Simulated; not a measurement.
**Notes on Ag2HgSe2**

```xyz
10
Lattice="4.2141 0.0000 0.0535 0.0000 8.6135 -0.0708 -1.9378 -0.0556 6.6614" Properties=species:S:1:pos:R:3 pbc="T T T"
Ag    1.7508    0.9812    2.6664
Ag    1.6284    5.7260    0.6670
Ag    0.4187    7.2366    4.0469
Ag    0.7887    2.8271    5.9881
Hg    0.1138    0.0956    0.0992
Hg   -0.7528    4.0789    3.1838
Se    0.2859    3.2721    1.5574
Se    2.8877    7.2493    1.7507
Se    1.9278    5.3365    5.1163
Se   -0.5931    1.1879    4.7482
```

The numbers come from plane-wave PAW DFT: RPBE, no spin polarisation, 420 eV, 5×2×3 (shifted by 0, 0.5, 0.5 steps) k points, fermi-dirac occupations (width 0.1 eV). Nothing was relaxed.

(1) Which atom feels the largest force, and which way?

(2) Is it stable against the elements?

(3) What is the band gap?

(4) What do density and ELF say about some of the short contacts?

(5) Which orbitals make up the band edges?

Origin: a cell with some sites substituted, so it need not be a known compound. Caveats: an odd or shifted mesh can miss the band edges, so this level's true gap may be smaller; no spin-orbit coupling, which can shift this gap by tenths of an eV; atoms or cell far from equilibrium; forces of this functional can be a tenth off on these datasets.

Results:

(1) The largest is on Hg6: 9.77 eV/Å, components (-4.95, 4.00, 7.41). It makes 178° with the line to a nearest neighbour, Se7 at 2.09 Å, pointing away from it.

(2) 0.20 eV an atom against the elements' usual phases (free molecules for gases, crystals otherwise, with no correction for O₂ or N₂), so at this geometry it isn't bound against them. Relaxing would lower it.

(3) The gap on the k mesh is 0.95 eV; the mesh may miss the band edges, so the true gap of this level can be smaller.

(4) Hg–Se at 2.09 Å: least valence density 1.14 e/Å³ and ELF 0.56 there. Ag–Se at 2.25 Å: least valence density 0.76 e/Å³ and ELF 0.34 there. Ag–Ag at 3.07 Å: least valence density 0.14 e/Å³ and ELF 0.11 there. These are pseudo-fields; inside the PAW spheres they differ from the all-electron ones.

(5) Within 0.7 eV of the edges, the states project mainly on Se p (70 %) and Ag d (20 %) below the gap and on Se p (45 %), Hg s (24 %) and Ag s (12 %) above it.

Cost: the run behind this (10 atoms in its input) took 56 s (wall time) on 2 threads (processor not recorded). The program was a development build.
